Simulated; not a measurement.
# What a change of settings does to a run on F

The cell was built from the bcc type and relaxed in the same program, and has space group Im-3m; it needn't be a known or the stable phase.

First run: DFT, PBE, all-electron LAPW, scalar-relativistic.

Command: `dft run input.yaml --threads 1 --pin off --max-ram 2048MiB --backend cpu --events-out ev --progress --plain --runs-dir out` The run took 3.1 s on 1 thread of Intel(R) Xeon(R) 6975P-C (Granite Rapids), on a shared host, peak memory 0.28 GiB.

```yaml
crystal:
  lattice:
    - [-1.3608131478, 1.3608131478, 1.3608131478]
    - [1.3608131478, -1.3608131478, 1.3608131478]
    - [1.3608131478, 1.3608131478, -1.3608131478]
  atoms:
    - { symbol: F, position: [0.0, 0.0, 0.0] }
kpoints:
  mp_grid: { grid: [18, 18, 18] }
scf:
  occupations: { method: tetrahedron }
hamiltonian:
  xc: pbe
  pseudopotentials: { kind: all_electron, lapw: { basis_error: 0.0005 } }
output:
  forces: true
  stress: true
  eigenvalues: true
```

Result: converged; pressure -0.39 GPa; 5 SCF iterations.

The input is then changed:

```diff
@@ -7,7 +7,9 @@
     - { symbol: F, position: [0.0, 0.0, 0.0] }
 kpoints:
-  mp_grid: { grid: [18, 18, 18] }
+  mp_grid: { grid: [9, 9, 9] }
 scf:
   occupations: { method: tetrahedron }
+  convergence: { dr2_threshold: 1.0e-11 }
+  n_extra_bands: 32
 hamiltonian:
   xc: pbe
```

**Question.** What does the second run give?

**Answer.** It converged; energy at zero smearing -0.2 meV/atom from the first run; pressure -0.35 GPa; 6 SCF iterations.
